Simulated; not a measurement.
TiBe3: from a trial structure to a relaxed crystal

Level of theory: DFT PBE, scalar-relativistic, plane waves, PAW. Cutoff 420 eV, Γ-centred k mesh, Gaussian smearing, no spin polarisation in the final step.

The start puts TiBe3 on the A15 structure type (Pm-3n, No. 223), with Ti in place of Si, Be in place of Cr, at a guessed volume.

```
Ti Be
1.0
     4.37262    0.00000    0.00000
     0.00000    4.37262    0.00000
     0.00000    0.00000    4.37262
Ti Be
2 6
Direct
  0.00000 0.00000 0.00000
  0.50000 0.50000 0.50000
  0.00000 0.50000 0.25000
  0.00000 0.50000 0.75000
  0.25000 0.00000 0.50000
  0.75000 0.00000 0.50000
  0.50000 0.75000 0.00000
  0.50000 0.25000 0.00000
```

Cell and atoms relax at zero pressure; the relaxation can't lower the symmetry of the start. After a coarse first stage the cell is made exact in the group found at 0.06 Å.

The zero of energy is the elements' standard structures at the same level; no fitted shifts are applied.

(1) What does it relax into?

(2) What are its volume, energy, density and gap?

Results:

(1) It keeps Pm-3n (No. 223). The result has the A15 structure. Conventional cell: a = 4.465 Å. Around Ti lie 12 Be at 2.50 Å; Be is coordinated by 2 Be at 2.23 Å, 4 Ti at 2.50 Å and 8 Be at 2.73 Å.

```xyz
8
Lattice="4.4652 0.0000 0.0000 0.0000 4.4652 0.0000 0.0000 0.0000 4.4652" Properties=species:S:1:pos:R:3 pbc="T T T"
Ti    0.0000    0.0000    0.0000
Ti    2.2326    2.2326    2.2326
Be    0.0000    2.2326    1.1163
Be    0.0000    2.2326    3.3489
Be    1.1163    0.0000    2.2326
Be    3.3489    0.0000    2.2326
Be    2.2326    3.3489    0.0000
Be    2.2326    1.1163    0.0000
```

(2) The volume per atom is 11.13 Å³. The density is 2.79 g/cm³, the energy over the elements is 0.44 eV/atom and the gap on the 8×8×8 mesh is 0 eV (a metal).

The final run used a 8×8×8 mesh on its 8-atom cell and 0.10 eV smearing. The k mesh leaves about 4 meV/atom of noise in metals. A structure relaxed within its symmetry needn't be a true minimum.

Cost: 3 runs of about 0.33 core-minutes in all, on Arm Neoverse V2 (shared hosts).